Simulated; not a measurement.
**Cs2HfCl6, relaxation**

Launch command:

```bash
dft run input.yaml --threads 2 --pin off --max-ram 3584MiB --backend cpu --events-out ev --progress --plain --runs-dir out
```

The input file (plane waves):

```yaml
crystal:
  lattice:
    - [0.0, 5.192434, 5.192434]
    - [5.192434, 0.0, 5.192434]
    - [5.192434, 5.192434, 0.0]
  atoms:
    - { symbol: Cl, position: [0.7563, 0.2437, 0.2437] }
    - { symbol: Cl, position: [0.2437, 0.7563, 0.2437] }
    - { symbol: Cl, position: [0.2437, 0.7563, 0.7563] }
    - { symbol: Cl, position: [0.7563, 0.2437, 0.7563] }
    - { symbol: Cl, position: [0.2437, 0.2437, 0.7563] }
    - { symbol: Cl, position: [0.7563, 0.7563, 0.2437] }
    - { symbol: Hf, position: [0.0, 0.0, 0.0] }
    - { symbol: Cs, position: [0.25, 0.25, 0.25] }
    - { symbol: Cs, position: [0.75, 0.75, 0.75] }
  symmetry: { tolerance: 0.0003 }
kpoints:
  mp_grid: { grid: [5, 5, 5], shift: [0, 0, 0] }
magnetization:
  spin_polarized: false
scf:
  occupations: { method: fermi_dirac, width: 0.0167 }
  lower_state_search: "off"
hamiltonian:
  pseudopotentials: { kind: paw }
  xc: pbe
basis:
  ecutwfc: 420
  fft_grid_basis: typed
relax:
  max_steps: 40
  cell: { p_target: 5.0 }
  f_tol: 0.03
output:
  forces: true
  stress: true
  eigenvalues: true
  bader: true
  populations: true
  elf: true
  write_potential: true
  volumetric_format: npy
  dos:
    e_range: [-12, 8]
    de: 0.05
    projected: { site_lists: { Cl: [Cl], Cs: [Cs], Hf: [Hf] } }
checkpoint:
  read: saved_state
```

Origin of the cell: a known structure type with other elements, at an estimated volume, so it need not be a known compound.

The saved state is a converged single point of the same cell.

Steps («new basis» is an SCF on plane waves selected anew at the same cell):

| step | ΔH (meV/atom) | max force component (eV/Å) | P (GPa) | volume (Å³) | SCF iterations | step was |
| --- | --- | --- | --- | --- | --- | --- |
| 1 | 0.0 | 0.807 | -0.82 | 279.99 | 6 | accepted |
| 2 | -76.1 | 0.522 | 6.06 | 241.07 | 7 | accepted |
| 3 | -79.8 | 0.229 | 5.10 | 234.81 | 7 | accepted |
| 4 | -81.9 | 0.026 | 5.09 | 238.09 | 6 | accepted |
| 5 | -81.9 | 0.004 | 4.98 | 239.15 | 7 | accepted |
| 6 | -81.8 | 0.004 | 4.98 | 239.15 | 6 | new basis |

Step 1, with forces in eV/Å:

```xyz
9
Lattice="0.000 5.192 5.192 5.192 0.000 5.192 5.192 5.192 0.000" Properties=species:S:1:pos:R:3:forces:R:3 pbc="T T T" step=1
Cl    2.531    5.192    5.192   -0.807    0.000    0.000
Cl    5.192    2.531    5.192    0.000   -0.807    0.000
Cl    7.854    5.192    5.192    0.807    0.000    0.000
Cl    5.192    7.854    5.192    0.000    0.807    0.000
Cl    5.192    5.192    2.531    0.000    0.000   -0.807
Cl    5.192    5.192    7.854    0.000    0.000    0.807
Hf    0.000    0.000    0.000    0.000    0.000    0.000
Cs    2.596    2.596    2.596    0.000    0.000    0.000
Cs    7.789    7.789    7.789    0.000    0.000    0.000
```

Step 2, with forces in eV/Å:

```xyz
9
Lattice="0.000 4.940 4.940 4.940 0.000 4.940 4.940 4.940 0.000" Properties=species:S:1:pos:R:3:forces:R:3 pbc="T T T" step=2
Cl    2.410    4.940    4.940    0.522    0.000    0.000
Cl    4.940    2.410    4.940    0.000    0.522    0.000
Cl    7.469    4.940    4.940   -0.522    0.000    0.000
Cl    4.940    7.469    4.940    0.000   -0.522    0.000
Cl    4.940    4.940    2.410    0.000    0.000    0.522
Cl    4.940    4.940    7.469    0.000    0.000   -0.522
Hf    0.000    0.000    0.000    0.000    0.000    0.000
Cs    2.470    2.470    2.470    0.000    0.000    0.000
Cs    7.410    7.410    7.410    0.000    0.000    0.000
```

Step 3, with forces in eV/Å:

```xyz
9
Lattice="0.000 4.897 4.897 4.897 0.000 4.897 4.897 4.897 0.000" Properties=species:S:1:pos:R:3:forces:R:3 pbc="T T T" step=3
Cl    2.453    4.897    4.897   -0.229    0.000    0.000
Cl    4.897    2.453    4.897    0.000   -0.229    0.000
Cl    7.340    4.897    4.897    0.229    0.000    0.000
Cl    4.897    7.340    4.897    0.000    0.229    0.000
Cl    4.897    4.897    2.453    0.000    0.000   -0.229
Cl    4.897    4.897    7.340    0.000    0.000    0.229
Hf    0.000    0.000    0.000    0.000    0.000    0.000
Cs    2.448    2.448    2.448    0.000    0.000    0.000
Cs    7.345    7.345    7.345    0.000    0.000    0.000
```

Step 4, with forces in eV/Å:

```xyz
9
Lattice="0.000 4.919 4.919 4.919 0.000 4.919 4.919 4.919 0.000" Properties=species:S:1:pos:R:3:forces:R:3 pbc="T T T" step=4
Cl    2.443    4.919    4.919   -0.026    0.000    0.000
Cl    4.919    2.443    4.919    0.000   -0.026    0.000
Cl    7.396    4.919    4.919    0.026    0.000    0.000
Cl    4.919    7.396    4.919    0.000    0.026    0.000
Cl    4.919    4.919    2.443    0.000    0.000   -0.026
Cl    4.919    4.919    7.396    0.000    0.000    0.026
Hf    0.000    0.000    0.000    0.000    0.000    0.000
Cs    2.460    2.460    2.460    0.000    0.000    0.000
Cs    7.379    7.379    7.379    0.000    0.000    0.000
```

Step 6, with forces in eV/Å:

```xyz
9
Lattice="0.000 4.927 4.927 4.927 0.000 4.927 4.927 4.927 0.000" Properties=species:S:1:pos:R:3:forces:R:3 pbc="T T T" step=6
Cl    2.442    4.927    4.927   -0.004    0.000    0.000
Cl    4.927    2.442    4.927    0.000   -0.004    0.000
Cl    7.411    4.927    4.927    0.004    0.000    0.000
Cl    4.927    7.411    4.927    0.000    0.004    0.000
Cl    4.927    4.927    2.442    0.000    0.000   -0.004
Cl    4.927    4.927    7.411    0.000    0.000    0.004
Hf    0.000    0.000    0.000    0.000    0.000    0.000
Cs    2.463    2.463    2.463    0.000    0.000    0.000
Cs    7.390    7.390    7.390    0.000    0.000    0.000
```

```yaml
Enthalpy_lowered_by: 81.8 meV/atom
Volume_change: -14.59 %
Final_pressure: 4.98 GPa
Relaxation_steps_listed: 6
```

Caveats: no spin-orbit coupling, though heavy elements are present; the relaxation held the start's symmetry, so the end may be a saddle point.

The run took 55 s on 2 threads of Arm Neoverse V2, with other jobs on the host, peak memory 0.67 GiB, from a saved density.
